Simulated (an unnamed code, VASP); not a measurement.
KCl2: VASP beside the unnamed code

INCAR

```
SYSTEM = KCl2
  ALGO = Normal
  EDIFF = 1E-6
  EDIFFG = -0.04
  ENCUT = 600
  GGA = PE
  IBRION = 2
  ISIF = 3
  ISMEAR = 0
  LASPH = .TRUE.
  LCHARG = .FALSE.
  LREAL = .FALSE.
  LWAVE = .FALSE.
  NELM = 60
  NSW = 90
  PREC = Accurate
  SIGMA = 0.1
```

KPOINTS

```
k-points
0
G
  4 4 4
  0 0 0
```

Contents of POSCAR:

```
KCl2
1.0
    5.5065433900      0.0000000000      0.0000000000
    0.0000000000      5.5065433900      0.0000000000
    0.0000000000      0.0000000000      3.7994825500
K Cl
1 2
Direct
    0.5000000000      0.5000000000      0.0000000000
    0.0000000000      0.0000000000      0.2066074700
    0.0000000000      0.0000000000      0.7933925300
```

Input for the unnamed code:

```yaml
crystal:
  lattice:
    - [5.50654339, 0.0, 0.0]
    - [0.0, 5.50654339, 0.0]
    - [0.0, 0.0, 3.79948255]
  atoms:
    - { symbol: K, position: [0.5, 0.5, 0.0] }
    - { symbol: Cl, position: [0.0, 0.0, 0.20660747] }
    - { symbol: Cl, position: [0.0, 0.0, 0.79339253] }
basis:
  ecutwfc: 420
kpoints:
  mp_grid: { grid: [4, 4, 4] }
hamiltonian:
  xc: pbe
scf:
  occupations: { method: gaussian, width: 0.1 }
  lower_state_search: "off"
output:
  forces: true
  stress: true
  eigenvalues: true
relax:
  adjacent_minimum: "off"
  f_tol: 0.04
  max_steps: 70
  cell: { stress_tol: 0.4 }
```

Alike in both runs: task relaxation of cell and atoms; functional PBE; k mesh 4 × 4 × 4; occupations gaussian, width 0.1 eV; no spin polarisation.

|  | VASP | unnamed code |
| --- | --- | --- |
| version | VASP 6.6.1 | unnamed code |
| potentials or method | VASP PAW PBE potentials, release 64 (K_sv, Cl) | scalar-relativistic, plane waves, PAW |
| plane-wave cutoff (eV) | 600 | 420 |
| valence electrons in the cell | 23 | 23 |

The unnamed code gave:

* gap on the k mesh at the Fermi level, each at its own relaxed structure (eV): none
* relaxed volume (Å³/atom): 32.21
* relaxed cell length with the largest relative difference (Å): 4.225
* energy change over the relaxation (meV/atom): -3027

Task: Estimate VASP's values.

Result: gap on the k mesh at the Fermi level, each at its own relaxed structure (eV): none; relaxed volume (Å³/atom): 32.42; relaxed cell length with the largest relative difference (Å): 4.241; energy change over the relaxation (meV/atom): -2917.

A gap of «none» marks a metal or a gap that the smearing closes.

Caveats: the k mesh is coarse (spacing up to 0.41 Å⁻¹), so the values aren't converged; the volume moved by over 15 % (VASP); an odd number of electrons without spin polarisation forces a metal; a magnetic or distorted state may lie lower.

Time and hardware:

|  | VASP | unnamed code |
| --- | --- | --- |
| wall time | not given | 41 s |
| run on | 1 core | 1 thread |
| processor | Intel Xeon Platinum 8375C (Ice Lake) | Intel Xeon at 2.7 GHz |
| launch command | `mpirun -np 1 vasp_std > vasp.out` | `dft run input.yaml --threads 1 --pin off --max-ram 2560MiB --backend cpu --events-out ev --progress --plain --runs-dir out` |

Each run was timed once on a shared host, so it is rough. The unnamed code's time covers its whole relaxation, of 16 steps. The unnamed code was a development build.
